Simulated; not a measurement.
input.yaml

```yaml
crystal:
  lattice:
    - [0.0, 2.5175937382, 2.5175937382]
    - [2.5175937382, 0.0, 2.5175937382]
    - [2.5175937382, 2.5175937382, 0.0]
  atoms:
    - { symbol: Pb, position: [0.0, 0.0, 0.0] }
hamiltonian:
  xc: pbe
  pseudopotentials:
    kind: paw
    paw:
      Pb: "pseudopotentials/Pb.paw"
basis:
  ecutwfc: 420
  fft_grid_basis: typed
kpoints:
  mp_grid: { grid: [11, 11, 11], shift: [0, 0, 0] }
magnetization:
  spin_polarized: false
scf:
  occupations: { method: methfessel_paxton, width: 0.1 }
  lower_state_search: "off"
output:
  stress: true
```

Output

```
Engine: dft, x86_64-unknown-linux-gnu
Pseudopotentials: kind: paw
Pseudopotential: Pb, paw, valence charge 14, recommended cutoff 420 eV (normal) 
Functional definition: PBE
  parameter kappa = 0.804
  parameter beta = 0.06672455060314922
  exchange = pbe_x(kappa = kappa, mu = beta*pi^2/3)
  correlation = pbe_c(beta = beta)
Crystal: 1 atoms, lattice volume = 31.914 Å³
Basis set: ecut = 420 eV, 609 PW (Γ)
Bands: 11, of which v1, the nominal top of the filled ones, is band 7 counted from 1 (6 counted from 0)
Symmetry: 48 space group operations
Space group: Fm-3m (ITA 225), of the structure as read, at distance tolerance 3.2e-5 Å
k-points: 56 of 1331
Non-local potential: Pb, projectors of the file, l = 0: 2, l = 1: 2, l = 2: 2, l = 3: 2
PAW form: soft (Blöchl's): semilocal exchange-correlation on the pseudo side does not see the compensation charge
PAW one-centre angular grid: Pb, 590 points (default); XC on 64 Gauss nodes
Initial density: superposition of atomic densities (neutral atoms: chi_scale 0, normalization atom), corrected by the library's trained network
Initial wavefunctions: pseudopotential atomic-orbital guess
Functional: x = pbe(κ = 0.804, μ = 0.2195149727645171), c = pbe(β = 0.06672455060314922)
SCF iter   1: F=—  HF=-11906.417040 eV  |F-HF|=—  |Δ(HF+E_count)|=         —  Δρ=3.93e-4  dr2=3.28e-5  ethr=1.77e-3  ⟨swp⟩=5.6  Hψ=4019  notcnv=0
SCF iter   2: F=—  HF=-11906.416609 eV  |F-HF|=—  |Δ(HF+E_count)|=   4.31e-4  S|Δr|=    0.00e0  Δρ=2.74e-4  dr2=1.73e-5  ethr=2.34e-7  ⟨swp⟩=2.8  Hψ=1703  notcnv=0
SCF iter   3: F=—  HF=-11906.416616 eV  |F-HF|=—  |Δ(HF+E_count)|=   6.74e-6  S|Δr|=    0.00e0  Δρ=9.90e-5  dr2=1.71e-6  ethr=1.24e-7  ⟨swp⟩=2.0  Hψ=943  notcnv=0
SCF iter   4: F=—  HF=-11906.416619 eV  |F-HF|=—  |Δ(HF+E_count)|=   3.47e-6  S|Δr|=    0.00e0  Δρ=3.91e-5  dr2=3.45e-7  ethr=1.22e-8  ⟨swp⟩=2.0  Hψ=708  notcnv=0
SCF iter   5: F=-11906.416620 eV  HF=-11906.416620 eV  |F-HF|=6.07e-8  |Δ(HF+E_count)|=   4.95e-7  S|Δr|=    0.00e0  Δρ=1.34e-5  dr2=7.14e-8  ethr=7.14e-10  ⟨swp⟩=4.0  Hψ=1736  notcnv=0
SCF 1 converged in 5 iterations: F = -11906.416620 eV  dr2 = 7.14e-8
SCF converged after 5 iterations
Stability not checked: this state was not tested for a lower state beside it, because cold or Methfessel-Paxton smearing, or corrected tetrahedra, fill the levels in a way that the test cannot read (fill_not_monotonic; see scf.lower_state_search)
Free energy (F): -11906.416620 eV
Harris-Foulkes:  -11906.416620 eV  (|F-HF|=6.07e-8)
Internal energy: -11906.416659 eV  (E = F + TS)
E sigma→0 (E₀):  -11906.416629 eV
Entropy (-TS):   0.000039 eV (0.039 meV/atom)
Fermi energy:    10.215557 eV
--- Per-component energies (eV) ---
  E_band       = -46.630374
  E_kinetic    = 288.329637
  E_local      = -1048.908686  (includes V_loc(G=0)·N_el)
  E_nonlocal   = 349.545163
  E_hartree    = 415.613425
  E_xc         = -220.520402
  E_vxc        = -132.145100  (∫ρ·V_xc dr)
  E_paw        = -10405.519106  (= ΣΔE_a)
  E_vpaw       = -334.667935  (= ΣTr[D̂ρ^β])
  E_aug_tail   = 0.000046  (compensation charges beyond the density's cutoff)
  E_ewald      = -1284.956736
  E_smearing   = 0.000039  (= −TS)
  E_closure    = 0.000000  (closes the sum)
  Σ components = -11906.416620   (vs F -11906.416620, Δ=0.00e0)
--- Stress (GPa, compression-positive) ---
       -0.141217      -0.000000      -0.000000
        0.000000      -0.141217      -0.000000
        0.000000      -0.000000      -0.141217
  P = ⅓ Tr σ = -0.1412 GPa (-1.412 kbar)
```

Command:

```sh
dft run input.yaml --threads 1 --pin off --max-ram 3584MiB --backend cpu --events-out ev --progress --plain --runs-dir out
```

On 1 thread of Intel(R) Xeon(R) Platinum 8259CL CPU @ 2.50GHz (Skylake/Cascade Lake) (shared host) this took about 1.4 s of wall time and 1.4 s of CPU time.
